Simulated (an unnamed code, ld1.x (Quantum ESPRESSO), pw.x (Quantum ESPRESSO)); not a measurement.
**Equation-of-state test of one TM potential (W)**

ld1.x (Quantum ESPRESSO) 7.5 input, shortened:

```
&input
   title='W', zed=74., rel=1, dft='PW', iswitch=3,
   config='[Xe] 4f14 5d4 6s1.5 6p0.5'
 /
 &inputp
   pseudotype=2, tm=.true., lloc=0,
   nlcc=.true., rcore=1.00
 /
3
6P  2  1   0.50   0.00  3.76  3.76  0.0
5D  3  2   4.00   0.00  1.70  1.70  0.0
6S  1  0   1.50   0.00  1.95  1.95  0.0
 &test
   configts(1)='5d4 6s1.5 6p0.5'
 /
```

Crystal test: sc W in pw.x 7.5, no spin, 13³ k-points, Fermi–Dirac smearing 0.01 Ry, cutoffs 70/280 Ry. The reference is all-electron LAPW (unnamed code) with the same functional, mesh and smearing; V0 and B0 come from Birch–Murnaghan fits to the pressures at five volumes. Errors are pseudo minus all-electron; Δ is the rms difference of the E(V) curves that follow from these fits, minima aligned, over ±6 % about the mean V0. Mesh and smearing are coarse, so the numbers serve the comparison and aren't converged zero-temperature values; the lattice is a test structure that the element need not adopt.

```
V (Å³/atom)  P all-electron (GPa)  P pseudo (GPa)
     16.662                 10.84           14.34
     17.101                  3.80            7.06
     17.539                 -2.36            0.67
     17.977                 -7.76           -4.97
     18.416                -12.49           -9.91
```

All-electron: a0 = 2.590 Å (V0 = 17.36 Å³/atom), B0 = 240.5 GPa.

Pseudopotential: mean pressure error (GPa): +3.03; a0 (Å): 2.601; a0 error (%): +0.43; B0 error (%): -1.5; Δ (meV/atom): 11.7. The largest radius (3.76 bohr) exceeds half the bond length (2.45 bohr), so the spheres overlap, which is one possible source of error among others. The logarithmic derivative shows an extra or strongly shifted pseudo pole above the reference energy (s near 1.17 Ry).

At the middle volume, how do free energy and pressure move when the wave cutoff is lowered (ecutrho kept at four times it)?

```json
{"cutoff (Ry)": "32", "shift of F (meV/atom)": "+60.7", "shift of P (GPa)": "-2.14"}
{"cutoff (Ry)": "42", "shift of F (meV/atom)": "+25.4", "shift of P (GPa)": "+0.24"}
{"cutoff (Ry)": "56", "shift of F (meV/atom)": "+6.6", "shift of P (GPa)": "-0.53"}
```

The run at the middle volume (84 k-points, 8 iterations) took about 9.1 s on one core of a shared host (Neoverse-V2, 64 threads, 251 GiB, load 34).
